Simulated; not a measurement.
# Thickness series of a HfN/AlN/HfN junction, part 3 of 6

Wanted: T(E), the conductance and its decay constant for HfN/AlN/HfN. Both electrodes are HfN rock salt(111); the barrier is AlN wurtzite(0001) (whole bilayers). In the first transport cell, after relaxation, the nearest pair of electrode and barrier is Hf–N at 2.46 Å, at a slant, at the lower face and Hf–Al at 3.02 Å, at a slant, at the upper one. All share a net of side 3.203 Å, which strains the lower electrode by +0.0 % and the barrier by +2.3 %, against typed lattice constants near PBE's. The first steps treat the bulk electrodes alone.

PBE DFT, plane waves, PAW files (the session's first sound run).

So far. Step 3 (Relaxation): The largest force component on a free atom ends at 0.032 eV/Å. The work functions of the outer faces are 6.23 and 6.22 eV.

## 4. T(E) of the junction

This step: PBE DFT, plane waves, PAW files; ballistic transmission by layer matching between semi-infinite leads.

System of this step: HfN/AlN/HfN. The cell holds 38 atoms: 16 Hf, 18 N and 4 Al. Cell: a = 3.203 Å, b = 3.203 Å, c = 62.880 Å, α = 90.0°, β = 90.0°, γ = 120.0°. Regions: left electrode, 15 atoms (8 Hf and 7 N); barrier, 8 atoms (4 N and 4 Al); right electrode, 15 atoms (8 Hf and 7 N). Vacuum lies along c.

The relaxed core is set between ideal electrode layers (this cell holds 8 atomic planes between the electrodes; where that differs from the relaxed slab, whole periods were copied in or cut out without a new relaxation), which the solver continues as semi-infinite leads. A wide energy window on a coarse mesh (12×12) shows where the Fermi level lies against the barrier's bands; the projected density of states shows how far the metals' states reach in.

input.yaml reads:

```yaml
crystal:
  lattice:
    - [3.203, 0.0, 0.0]
    - [-1.6015, 2.7738793683, 0.0]
    - [0.0, 0.0, 62.8797338072]
  atoms:
    - { symbol: Hf, position: [0.33333333, 0.66666667, 0.1113236265] }
    - { symbol: "N", position: [0.66666667, 0.33333333, 0.1322772458] }
    - { symbol: Hf, position: [0.0, 0.0, 0.1532308651] }
    - { symbol: "N", position: [0.33333333, 0.66666667, 0.1741844845] }
    - { symbol: Hf, position: [0.66666667, 0.33333333, 0.1951381038] }
    - { symbol: "N", position: [0.0, 0.0, 0.2160917231] }
    - { symbol: Hf, position: [0.33333333, 0.66666667, 0.2370453425] }
    - { symbol: "N", position: [0.66666667, 0.33333333, 0.2579989618] }
    - { symbol: Hf, position: [0.0, 0.0, 0.2789525811] }
    - { symbol: "N", position: [0.33333333, 0.66666667, 0.2999062004] }
    - { symbol: Hf, position: [0.66666667, 0.33333333, 0.3208598198] }
    - { symbol: "N", position: [0.0, 0.0, 0.3418134391] }
    - { symbol: Hf, position: [0.33333333, 0.66666667, 0.3627670584] }
    - { symbol: "N", position: [0.66666667, 0.33333333, 0.3837206778] }
    - { symbol: Hf, position: [0.0, 0.0, 0.4029272156] }
    - { symbol: "N", position: [0.33333333, 0.66666667, 0.4288419736] }
    - { symbol: Al, position: [0.66666667, 0.33333333, 0.4397870021] }
    - { symbol: "N", position: [0.66666667, 0.33333333, 0.4695616093] }
    - { symbol: Al, position: [0.33333333, 0.66666667, 0.4794225626] }
    - { symbol: "N", position: [0.33333333, 0.66666667, 0.5093436536] }
    - { symbol: Al, position: [0.66666667, 0.33333333, 0.5193159127] }
    - { symbol: "N", position: [0.66666667, 0.33333333, 0.549186127] }
    - { symbol: Al, position: [0.33333333, 0.66666667, 0.5595258239] }
    - { symbol: Hf, position: [0.66666667, 0.33333333, 0.5975440567] }
    - { symbol: "N", position: [0.0, 0.0, 0.6162793222] }
    - { symbol: Hf, position: [0.33333333, 0.66666667, 0.6372329416] }
    - { symbol: "N", position: [0.66666667, 0.33333333, 0.6581865609] }
    - { symbol: Hf, position: [0.0, 0.0, 0.6791401802] }
    - { symbol: "N", position: [0.33333333, 0.66666667, 0.7000937996] }
    - { symbol: Hf, position: [0.66666667, 0.33333333, 0.7210474189] }
    - { symbol: "N", position: [0.0, 0.0, 0.7420010382] }
    - { symbol: Hf, position: [0.33333333, 0.66666667, 0.7629546575] }
    - { symbol: "N", position: [0.66666667, 0.33333333, 0.7839082769] }
    - { symbol: Hf, position: [0.0, 0.0, 0.8048618962] }
    - { symbol: "N", position: [0.33333333, 0.66666667, 0.8258155155] }
    - { symbol: Hf, position: [0.66666667, 0.33333333, 0.8467691349] }
    - { symbol: "N", position: [0.0, 0.0, 0.8677227542] }
    - { symbol: Hf, position: [0.33333333, 0.66666667, 0.8886763735] }
kpoints:
  mp_grid: { grid: [12, 12, 1] }
scf:
  occupations: { method: fermi_dirac, width: 0.1 }
  max_iter: 150
hamiltonian:
  xc: pbe
output:
  transmission:
    kmesh: [12, 12]
    e_range: [-2.5, 2.5]
    de: 0.1
    leads: [[6, 8], [30, 32]]
  dos: { projected: true, e_range: [-6, 5], de: 0.05 }
  write_potential: true
  write_density: true
  volumetric_format: npy
  elf: true
```

The run is started by

```console
> dft run input.yaml --threads 4 --pin off --max-ram 12288MiB --backend cpu --events-out ev --progress --plain --runs-dir out
```

Numbers of over 12 decimals in the logs are rounded to 6 here.

Log:

```text
[...]
Crystal: 38 atoms, lattice volume = 558.670 Å³
Basis set: ecut = 420 eV, 11083 PW (Γ)
Bands: 311, of which v1, the nominal top of the filled ones, is band 259 counted from 1 (258 counted from 0)
Symmetry: 6 space group operations
[...]
k-points: 19 of 144 (time reversal used)
[...]
SCF iter   1: F=—  HF=-260659.402976 eV  |F-HF|=—  |Δ(HF+E_count)|=         —  Δρ=1.45e-2  dr2=5.42e2  ethr=1.77e-3  ⟨swp⟩=6.9  Hψ=22355  notcnv=0  defer=252
[...]
SCF iter  11: F=-260658.073571 eV  HF=-260658.073571 eV  |F-HF|=1.57e-8  |Δ(HF+E_count)|=   2.03e-8  Δρ=1.58e-6  dr2=2.42e-8  ethr=1.93e-11  ⟨swp⟩=3.8  Hψ=14025  notcnv=0
SCF 1 converged in 11 iterations: F = -260658.073571 eV  dr2 = 2.42e-8
[...]
transmission: 100 of 988 steps passed
transmission: 200 of 988 steps passed
[...]
transmission: 988 of 988 steps passed
WARN: The output density's exchange-correlation potential varies sharply where the density is thin. Do not read a vacuum level from v_tot or v_xc, or from such a field of the output density. On a cell that repeats whose density bears no net charge and no dipole along the vacuum's axis use v_es (v_loc + v_h of the components); under efield.dipole_correction with no amplitude use v_es + v_field, which holds any externa [...]
SCF converged after 11 iterations
Free energy (F): -260658.073571 eV
[...]
Internal energy: -260657.651541 eV  (E = F + TS)
E sigma→0 (E₀):  -260657.862556 eV
Entropy (-TS):   -0.422029 eV (-11.106 meV/atom)
Fermi energy:    16.196643 eV
[...]
--- Band table (eV; the first three rows and the last of 19) ---
  k-point 0: bands = [... 255 lower, 15.9598, 15.9598, 15.9642, 16.0539, 16.0901, 16.1913, 16.1913, 16.2602, ... 48 higher]
  k-point 1: bands = [... 255 lower, 15.9688, 16.0745, 16.0980, 16.1285, 16.1601, 16.1678, 16.2883, 16.3866, ... 48 higher]
  k-point 2: bands = [... 255 lower, 15.5846, 15.6732, 16.1344, 16.2334, 16.3436, 16.5588, 16.6057, 16.6374, ... 48 higher]
  k-point 18: bands = [... 255 lower, 16.7426, 16.7892, 16.8138, 16.8722, 16.9548, 17.0038, 17.0061, 17.0951, ... 48 higher]
--- Transmission ---
  basis      : 85 plane waves across, 52 finite elements along
  points     : 19, standing for a mesh of 12 x 12
  energies   : 51 from -2.500000 to 2.500000 eV about the Fermi level, 0.100000 eV apart; the leads are filled to 0.000000 eV, and channels, transmission and decay are at 0.000000 eV
  crystal 0  : Hf1N1, at the sites [6, 8], period 2.6351 Å, over 18.45 Å; its Hamiltonian steps by up to 28.3 meV: too much for a lead, lay more layers or, if its atoms are ordered, name the step of that order
    offset         : up to 0.0000 Å between an atom of the period and one for which it stands
    channels       : 1.375000e0 a spin
    conductance    : none, the energies end too early or step too widely for 300 K: set another output.transmission.e_range or a lower de, or, where they end at an eighth of basis.ecutwfc, a higher one
    slowest decay  : 0.3090 /Å at (0.3333, 0.3333)
[...]
channels       : 1.375000e0 a spin
[...]
slowest decay  : 0.3053 /Å at (0.3333, 0.3333)
  junction   : crystal 0 to crystal 1, 17.39 to 45.19 Å
    transmission   : 3.289429e-3 a spin
[...]
```

Elapsed: 4.9 min, on 4 threads of Arm Neoverse V2, shared host; peak memory 5.6 GiB.

Reading the cycles: dr2 is the Hartree energy of the density residual (eV), the measure of convergence; HF is the Harris–Foulkes estimate of the energy, which meets the free energy F at convergence.

Numbers from this step:

| Property | Result |
| --- | --- |
| free energy | -260658.0736 eV |
| Fermi energy | 16.20 eV |
| level to which the leads are filled | 0 eV from the Fermi level |
| transmission at the Fermi level (a spin, zone mean) | 0.003289 |
| channels of the lower lead | 1.375 |
| channels of the upper lead | 1.375 |
| potential step in the lower lead | 28.3 meV |
| potential step in the upper lead | 19.2 meV |

One spin. The transmission, zone mean by energy, zero at the Fermi level:

| energy (eV) | transmission, zone mean |
| --- | --- |
| -2.50 | 4.6e-5 |
| -2.30 | 3.8e-5 |
| -2.00 | 8.7e-4 |
| -1.80 | 0.00148 |
| -1.50 | 9.3e-4 |
| -1.30 | 1.6e-4 |
| -1.10 | 4.6e-5 |
| -0.80 | 2.2e-4 |
| -0.60 | 1.7e-4 |
| -0.40 | 3.5e-4 |
| -0.10 | 0.00374 |
| 0.00 | 0.00329 |
| 0.10 | 0.00283 |
| 0.40 | 0.0151 |
| 0.60 | 0.0193 |
| 0.80 | 0.0714 |
| 1.10 | 0.0434 |
| 1.30 | 0.0368 |
| 1.50 | 0.0379 |
| 1.80 | 0.0933 |
| 2.00 | 0.210 |
| 2.10 | 0.262 |
| 2.30 | 0.201 |
| 2.50 | 0.214 |

One spin. The open channels, zone mean by energy, zero at the Fermi level:

| energy (eV) | lower lead | upper lead |
| --- | --- | --- |
| -2.50 | 0.271 | 0.271 |
| -2.30 | 0.312 | 0.312 |
| -2.00 | 0.396 | 0.396 |
| -1.80 | 0.521 | 0.521 |
| -1.50 | 0.729 | 0.729 |
| -1.30 | 0.729 | 0.729 |
| -1.10 | 0.812 | 0.812 |
| -0.80 | 0.896 | 0.979 |
| -0.60 | 1.10 | 1.10 |
| -0.40 | 1.19 | 1.19 |
| -0.10 | 1.38 | 1.33 |
| 0.00 | 1.38 | 1.38 |
| 0.10 | 1.42 | 1.38 |
| 0.40 | 1.42 | 1.5 |
| 0.60 | 1.58 | 1.58 |
| 0.80 | 1.58 | 1.62 |
| 1.10 | 1.71 | 1.62 |
| 1.30 | 1.79 | 1.71 |
| 1.50 | 1.75 | 1.75 |
| 1.80 | 1.67 | 1.67 |
| 2.00 | 1.81 | 1.81 |
| 2.30 | 2.19 | 2.19 |
| 2.50 | 2.40 | 2.40 |

Transmission over k1 and k2. At 0.0000 eV from the Fermi level; zeros and values more than six decades under the largest are shown at that floor.

log10 of the mean of each cell; the least values stand at a floor. Values, 12 rows by 12 columns:
```
-3.3 -3.0 -3.9 -3.1 -3.1 -3.9 -3.0 -3.3 -5.8 -3.9 -3.9 -5.8
-4.5 -3.9 -3.6 -3.4 -4.1 -3.4 -3.6 -3.9 -4.5 -3.9 -6.9 -3.9
-3.1 -3.1 -3.4 -4.0 -3.9 -3.9 -4.0 -3.4 -3.1 -3.1 -3.9 -3.9
-4.5 -3.1 -4.1 -3.9 -1.7 -3.6 -1.7 -3.9 -4.1 -3.1 -4.5 -5.8
-3.3 -3.9 -3.4 -3.9 -3.6 -1.5 -1.5 -3.6 -3.9 -3.4 -3.9 -3.3
-2.7 -3.0 -3.6 -4.0 -1.7 -1.5 -0.9 -1.5 -1.7 -4.0 -3.6 -3.0
-3.3 -3.3 -3.9 -3.4 -3.9 -3.6 -1.5 -1.5 -3.6 -3.9 -3.4 -3.9
-4.5 -5.8 -4.5 -3.1 -4.1 -3.9 -1.7 -3.6 -1.7 -3.9 -4.1 -3.1
-3.1 -3.9 -3.9 -3.1 -3.1 -3.4 -4.0 -3.9 -3.9 -4.0 -3.4 -3.1
-4.5 -3.9 -6.9 -3.9 -4.5 -3.9 -3.6 -3.4 -4.1 -3.4 -3.6 -3.9
-3.3 -5.8 -3.9 -3.9 -5.8 -3.3 -3.0 -3.9 -3.1 -3.1 -3.9 -3.0
-2.7 -3.3 -4.5 -3.1 -4.5 -3.3 -2.7 -3.3 -4.5 -3.1 -4.5 -3.3
```
Columns: k1 (b1) from -0.5 to 0.417; rows upwards: k2 (b2) from -0.5 to 0.417.

Open channels of the lower lead over k1 and k2. At 0.0000 eV from the Fermi level.

Ten even steps from '0' (0.00) to '9' (3.00):
```
333663333333
333363333303
663366336633
366636366633
333669966333
333339993333
333366996633
333666363666
633663366336
330333336333
333333336633
333633333633
```
Columns: k1 (b1) from -0.5 to 0.417; rows upwards: k2 (b2) from -0.5 to 0.417.

Projected DOS an atom over height of the atomic layer and energy from the Fermi level. Layers: Hf N Hf N Hf N Hf N Hf N Hf N Hf N Hf N Al N Al N Al N Al Hf N Hf N Hf N Hf N Hf N Hf N Hf N Hf; projections on atoms miss part of the total, and the computed bands can run out at the top of the range; a column is the mean of 3 neighbouring layers, the last of those left over.

Ten even steps from '0' (0.00 states/eV) to '9' (1.75 states/eV), each cell a mean:
```
2232300124241
3242411124242
5353411235354
6464612346465
5242512334254
4232411223233
3121310112123
3121200112123
2121210212122
3121200112124
3111200012114
3011100001113
1010100100001
2000100410012
0000000200000
0000000000000
0000000100000
0101002200100
1323135322322
4434243243435
6868452376867
5979741297975
```
Columns: height of the atomic layer (Å) from 8.32 to 55.2 (not evenly spaced); rows upwards: energy from the Fermi level (eV) from -6 to 5.

Electrostatic potential energy in the ca plane at fractional y = 0.333, with atoms of N and Hf and Al within 0.2 Å of it. With pseudopotentials it is smooth inside the atoms' cores, unlike the true potential.

Ten even steps from '0' (-24 eV) to '9' (21 eV), each cell a mean:
```
99999999999999999887887777778887422478887778
99999999999999999988861038888885100047888885
99999999999999999999840017888874000037888882
99999999999999999988861148888885100157888885
99999999999999999877787787778887533578887778
99999999999999998765678876557888877788876567
99999999999999998754578876446788888888865457
99999999999999998765678876557888777788876567
```
Columns run along c (16.0 Å, from fractional 0.00 to 0.25 of the cell; values clipped at the 3rd and 97th percentile), rows up along a (3.2 Å). Atoms in or near the plane, at fractional coordinates: N at (0.13, 0.67), Hf at (0.20, 0.67).

ELF in the ca plane at fractional y = 0.333, with atoms of N and Hf and Al within 0.2 Å of it. It is the smooth field of the valence electrons, not physical close to the nuclei.

Values, 5 rows by 16 columns, each cell a mean:
```
0.39 0.52 0.23 0.16 0.56 0.62 0.20 0.32 0.21 0.52 0.78 0.43 0.27 0.27 0.50 0.77
0.64 0.76 0.17 0.27 0.64 0.57 0.37 0.29 0.03 0.66 0.47 0.50 0.09 0.03 0.64 0.46
0.41 0.53 0.21 0.17 0.57 0.63 0.20 0.33 0.21 0.53 0.77 0.44 0.27 0.26 0.51 0.77
0.31 0.22 0.49 0.22 0.21 0.23 0.22 0.41 0.53 0.18 0.42 0.24 0.52 0.60 0.18 0.41
0.31 0.23 0.50 0.21 0.20 0.22 0.23 0.41 0.54 0.17 0.40 0.23 0.53 0.61 0.16 0.39
```
Columns run along c (16.0 Å, from fractional 0.31 to 0.56 of the cell), rows up along a (3.2 Å). Atoms in or near the plane, at fractional coordinates: Hf at (0.32, 0.67), N at (0.38, 0.67), Al at (0.44, 0.67), N at (0.47, 0.67), Al at (0.52, 0.67), N at (0.55, 0.67).

Valence density in the ca plane at fractional y = 0.333, with atoms of N and Hf and Al within 0.2 Å of it. It is the smooth field of the valence electrons, not physical close to the nuclei.

Ten steps, logarithmic in the rise over the least value, from '0' (0 e/Å³) to '9' (27 e/Å³), each cell a mean:
```
13553111011123321110111000123321000110001232
26886310001235531100000001245431000000012454
37998410001245542100000001345541000000013555
26886310001234431100000001234431000000012454
13443111111122221110111000122210000110001222
11111111122211112211111100001100001111000011
11001122223210113321121100000000001111000000
11111111122111112211111100001110001111000011
```
Columns run along c (16.0 Å, from fractional 0.31 to 0.56 of the cell), rows up along a (3.2 Å). Atoms in or near the plane, at fractional coordinates: Hf at (0.32, 0.67), N at (0.38, 0.67), Al at (0.44, 0.67), N at (0.47, 0.67), Al at (0.52, 0.67), N at (0.55, 0.67).

At the Fermi level the transmission is 0.0033, as a zone mean for one spin on this coarse mesh. At the Fermi level the layers of this cell's barrier hold from 0.0066 to 0.11 states an eV and atom. In the worse lead the potential repeats within 28 meV, which the program flags as too much for a lead, so G carries that doubt.

(Part 3 of 6 ends here.)

[Logs are printed without paths, hosts, clocks, repeated set-up lines and the standing remarks that a program may print on its own settings, such as how far it seeks lower states.]

[Hosts, paths, dates, database ids (printed as entryN), source tags and the programs' standing remarks are cut or masked in the printed files.]
